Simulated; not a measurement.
# Structure relaxation of K₂Se₃

These are results of an electronic-structure code, DFT PBE, scalar-relativistic, plane waves, PAW, not measurements. Cutoff 420 eV, Γ-centred k mesh, Gaussian smearing, no spin polarisation in the final step.

K₂Se₃ was placed on the A-type sesquioxide structure type (P-3m1, No. 164), with K in place of La, Se in place of O, at a guessed volume.

```
K Se
1.0
     4.84122    0.00000    0.00000
    -2.42061    4.19262    0.00000
     0.00000    0.00000    7.53215
K Se
2 3
Direct
  0.33333 0.66667 0.24500
  0.66667 0.33333 0.75500
  0.00000 0.00000 0.00000
  0.33333 0.66667 0.64500
  0.66667 0.33333 0.35500
```

Cell and atoms relax at zero pressure; the relaxation can't lower the symmetry of the start. After a coarse first stage the cell is made exact in the group found at 0.06 Å.

Energies over the elements count from the elements' standard structures at the same level, with no empirical corrections.

**Question.** Which crystal results?

**Answer.** It keeps P-3m1 (No. 164), but not the shape of the type it started on. Conventional cell: a = 4.552 Å, c = 10.058 Å. K is coordinated by 3 Se at 3.21 Å, 1 Se at 3.49 Å and 3 Se at 3.91 Å; Se on Wyckoff site a (1 atom of the primitive cell) has 6 K at 3.21 Å; Se on Wyckoff site d (2 atoms of the primitive cell) is coordinated by 3 Se at 2.69 Å.

Space group P-3m1 (No. 164). a = 4.552 Å, b = 4.552 Å, c = 10.058 Å, α = 90.00°, β = 90.00°, γ = 120.00°
| atom | site | symmetry | x | y | z |
| --- | --- | --- | --- | --- | --- |
| K | 2d | 3m. | 0.3333 | 0.6667 | 0.1826 |
| Se | 1a | -3m. | 0.0000 | 0.0000 | 0.0000 |
| Se | 2d | 3m. | 0.3333 | 0.6667 | 0.5293 |

**Question.** What are its volume, energy, density and gap?

**Answer.** The volume per atom is 36.09 Å³ and the density is 2.90 g/cm³. The energy over the elements is -0.52 eV/atom. The gap on the 12×12×4 mesh is 0 eV (a metal).

The final run used a 12×12×4 mesh on its 5-atom cell and 0.10 eV smearing. The k mesh leaves about 4 meV/atom of noise in metals. A structure relaxed within its symmetry needn't be a true minimum.

Cost: 3 runs of about 3.3 core-minutes in all, on Arm Neoverse V2 (shared hosts).